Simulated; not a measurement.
Computed with an electronic-structure code, DFT PBE, scalar-relativistic, plane waves, PAW. All cells share a 420 eV cutoff and Γ-centred k meshes spaced at most about 0.3 Å⁻¹ (about 0.25 or finer for metals, 2π included). No spin polarisation.

Temperature and zero-point effects are left out.

**Question.** Order these relaxed structures of BeZn₂TeS₂ by energy, lowest first, with the energy over the lowest of them.
A.

Space group P-4m2 (No. 115). a = 3.817 Å, b = 3.817 Å, c = 11.697 Å, α = 90.00°, β = 90.00°, γ = 90.00°
```tsv
atom	site	symmetry	x	y	z
Be	1a	-4m2	0.0000	0.0000	0.0000
Zn	1b	-4m2	0.5000	0.5000	0.0000
Zn	1d	-4m2	0.0000	0.0000	0.5000
Te	1c	-4m2	0.5000	0.5000	0.5000
S	2g	2mm.	0.5000	0.0000	0.8906
```

B.

Space group P-6m2 (No. 187). a = 3.708 Å, b = 3.708 Å, c = 12.897 Å, α = 90.00°, β = 90.00°, γ = 120.00°
| atom | site | symmetry | x | y | z |
| --- | --- | --- | --- | --- | --- |
| Be | 1b | -6m2 | 0.0000 | 0.0000 | 0.5000 |
| Zn | 2i | 3m. | 0.6667 | 0.3333 | 0.4031 |
| Te | 1a | -6m2 | 0.0000 | 0.0000 | 0.0000 |
| S | 2g | 3m. | 0.0000 | 0.0000 | 0.6663 |

C.

Space group P4/mmm (No. 123). a = 4.403 Å, b = 4.403 Å, c = 5.601 Å, α = 90.00°, β = 90.00°, γ = 90.00°
```json
{"atom": "Be", "site": "1a", "symmetry": "4/mmm", "x": "0.0000", "y": "0.0000", "z": "0.0000"}
{"atom": "Zn", "site": "2h", "symmetry": "4mm", "x": "0.5000", "y": "0.5000", "z": "0.2712"}
{"atom": "Te", "site": "1b", "symmetry": "4/mmm", "x": "0.0000", "y": "0.0000", "z": "0.5000"}
{"atom": "S", "site": "2f", "symmetry": "mmm.", "x": "0.0000", "y": "0.5000", "z": "0.0000"}
```

**Answer.** A (0 meV/atom), B (253 meV/atom), C (418 meV/atom). Counting S or Te atoms around Be and Zn (for each partner element, those within 1.25 times its shortest distance or 1.15 times the sum of covalent radii, where it is the nearest in units of that sum or under 1.3): A has Be 4, Zn 4; B has Be 2, Zn 3; C has Be 6, Zn 8. All come from invented guesses.

Weakly bound directions are ill-defined at this level, which has no dispersion term (P-4m2, P-6m2), and this can change margins and order among such cells. These runs have no spin–orbit coupling, which can matter for Te. Cells relaxed within their symmetry can be saddle points. Some types were kept out of the candidates beforehand, so the set may lack a known form.
